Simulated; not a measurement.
# What DFT gives for K2TeBr6

```
CELL_PARAMETERS angstrom
0.00000 7.49180 0.00000
7.49180 0.00000 0.00000
3.74590 3.74590 -5.29755
ATOMIC_POSITIONS crystal
Te 0.00000 0.00000 0.00000
K 0.25000 0.75000 0.50000
K 0.75000 0.25000 0.50000
Br 0.25000 0.25000 0.50000
Br 0.75000 0.75000 0.50000
Br 0.25100 0.25100 0.00000
Br 0.25100 0.74900 0.00000
Br 0.74900 0.74900 0.00000
Br 0.74900 0.25100 0.00000
```

Single point with PBE, no spin polarisation. Cutoff 420 eV, PAW datasets, 5×5×5 Γ-centred k mesh, fermi-dirac filling (width 0.1 eV).

What is the band gap?

The gap is 1.90 eV, indirect (the least direct gap found is 2.23 eV). A semilocal functional usually gives too small a gap.

What is the character of the valence top and the conduction bottom?

Within 0.7 eV of the edges, the states project mainly on Br p (88 %) below the gap and on Te p (49 %) and Br p (42 %) above it.

How is the charge shared?

Bader charges in e: K +0.88, Te +1.40, Br -0.53. In the mean Te gives up most and Br takes most.

Is it stable against the elements?

-1.00 eV an atom against the elements' usual phases (free molecules for gases, crystals otherwise, with no correction for O₂ or N₂), so it is bound against them; other compounds may still compete. Relaxing would lower it.

Is the cell too large or too small?

The pressure is 2.6 GPa (compression positive), so with the atoms held at these fractions the cell would first expand.

Origin: a known structure type with other elements, at an estimated volume, so it need not be a known compound. Caveats: no spin-orbit coupling, which can shift this gap by tenths of an eV.

Cost: the run behind this (9 atoms in its input) took 96 s of wall time on one thread (processor not recorded). The program was a development build.
